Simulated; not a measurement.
## Competing defect configurations in rocksalt KF, charge 0

Calculated with an electronic-structure code (density functional theory, PAW, plane waves); no spin–orbit coupling unless a column names it. Supercell F32K30Sn2, charge 0, a = 10.612 Å, b = 10.612 Å, c = 10.612 Å, α = 90.00°, β = 90.00°, γ = 90.00°, the single k point (¼, ¼, ¼). All starts hold the same atoms, so total energies compare directly. Each was relaxed with PBEsol in a fixed cell; other functionals are single points on PBEsol atoms.

Starts (places in fractions of the cell):
- start 1: Sn started on a K site and Sn started on a K site, 3.75 Å apart at the start at (0.500, 0.500, 0.500; 0.250, 0.250, 0.500)
- start 2: Sn started on a K site and Sn started on a K site, 9.19 Å apart at the start at (0.500, 0.500, 0.500; 0.000, 0.000, 0.000)
- start 3: Sn started on a K site and Sn started on a K site, 6.50 Å apart at the start at (0.500, 0.500, 0.500; 0.250, 0.250, 0.000)
- start 4: Sn started on a K site and Sn started on a K site, 5.31 Å apart at the start at (0.500, 0.500, 0.500; 0.000, 0.500, 0.500)

Q: Which start is likely to end lowest, and by about how much?

A: PBEsol: start 1, by 0.15 eV over the next; HSE06: start 1, by 0.08 eV over the next.

| start | PBEsol energy above the lowest (eV) | HSE06 energy above the lowest (eV) | moment (μB, PBEsol) | nearest atoms at the end (Å) |
| --- | --- | --- | --- | --- |
| start 1 | 0.00 | 0.00 | 0 (no spin) | F 2.25, F 2.47, F 2.58, F 2.82 |
| start 2 | 1.24 | 1.25 | 2.0 | F 2.49, F 2.50, F 2.52, F 2.52 |
| start 3 | 1.34 | 1.44 | 0 (no spin) | F 2.15, F 2.27, F 2.29, F 2.55 |
| start 4 | 0.15 | 0.08 | 0 (no spin) | F 2.10, F 2.11, F 2.22, F 2.23 |

The functionals agree on the lowest. By HSE06 the Boltzmann weight of the second against the lowest is about 0.4 at 1000 K, before site counts and vibrations. By HSE06, against the pair started farthest apart (start 2), the nearest (start 1) lies 1.25 eV lower; the far pair isn't yet free of its partner and images. In start 4 an atom moved over 1.2 Å, so the end is another structure than the start's name says. Start 1, start 3, start 4 ran without spin and the others with it, so the order mixes two treatments.

Nearest atoms count from the first placed atom, else from the first vacant site. Each end is a point of small forces, not tested as a minimum, and a lower structure may exist that no start reached.

Wall time of the runs with 64 atoms in the input: PBEsol relaxation (4 runs), 8.1 to 50 s each; HSE06 single point (4 runs), 27 to 33 s each. They ran on one NVIDIA GB200 or GB300 GPU, with 8 threads of Arm Neoverse V2. Launch command of the longest: `dft run in.yaml --threads 8 --pin off --max-ram 118750MiB --runs-dir r --events-out ev --progress --plain --backend cuda --devices 0,`. The times give a sense of scale, and aren't a controlled comparison. The hosts were shared, and the program was a development build.
